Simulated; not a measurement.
Relaxed sheet of LaTeI:

```xyz
3
Lattice="4.4133 0.0000 0.0000 -2.2066 3.8220 0.0000 0.0000 0.0000 32.0000" Properties=species:S:1:pos:R:3 pbc="T T F"
La    0.0000    0.0000   16.1402
Te    0.0000    2.5480   17.9222
I     0.0000    2.5480   13.9376
```

The calculation used DFT PBE+D3(BJ), scalar-relativistic, plane waves, PAW. Cutoff 420 eV; k points 9×9×1 on the computed 3-atom cell (Γ-centred); Gaussian smearing, width 0.02 eV; no spin polarisation. The sheet is isolated along c (Coulomb cut-off).

Atoms relax at each strain; gaps are the least on the k mesh and, where one was run, the band path; stress is positive in compression. Unstrained, the thickness is 3.985 Å; its gap was read on the k mesh alone and doesn't compare with the rows, so it is left out.

(1) How does it respond to strain along x (y held)?

Spin-orbit coupling is left out, which matters for the bands of heavy elements. Empty f levels come out too low without a Hubbard U and can form the conduction band's edge or flat bands above it. The sheet is a generated trial structure of the 1H type, which may not exist.

Answers

(1) 
| strain (%) | ΔE (meV/cell) | σxx (N/m) | σyy (N/m) | gap | thickness (Å) |
| --- | --- | --- | --- | --- | --- |
| -2 | 5.9 | 0.58 | 0.25 | 1.86 eV | 4.015 |
| +2 | 5.7 | -0.53 | -0.26 | 1.95 eV | 3.952 |
| +5 | 33.6 | -1.22 | -0.64 | 1.93 eV | 3.909 |

The stresses at ±2 % give C11 = 28 N/m along the strain and C12 = 13 N/m across it. The energy's curvature, (ΔE₊ + ΔE₋)/(ε²·A) with A = 16.87 Å², gives 28 N/m for C11.

Wall time of the runs with 3 atoms in the input, where recorded: PBE+D3(BJ) cell relaxation, 53 s; PBE+D3(BJ) relaxation (3 runs), 1.7 to 1.9 min each. They ran on 2 threads of Arm Neoverse V1. Launch command: `dft run input.yaml --threads 2 --pin off --max-ram 5632MiB --backend cpu --events-out ev --progress --plain --runs-dir out`. The times give a sense of scale, and aren't a controlled comparison. The hosts were shared with other jobs. The program was a development build.
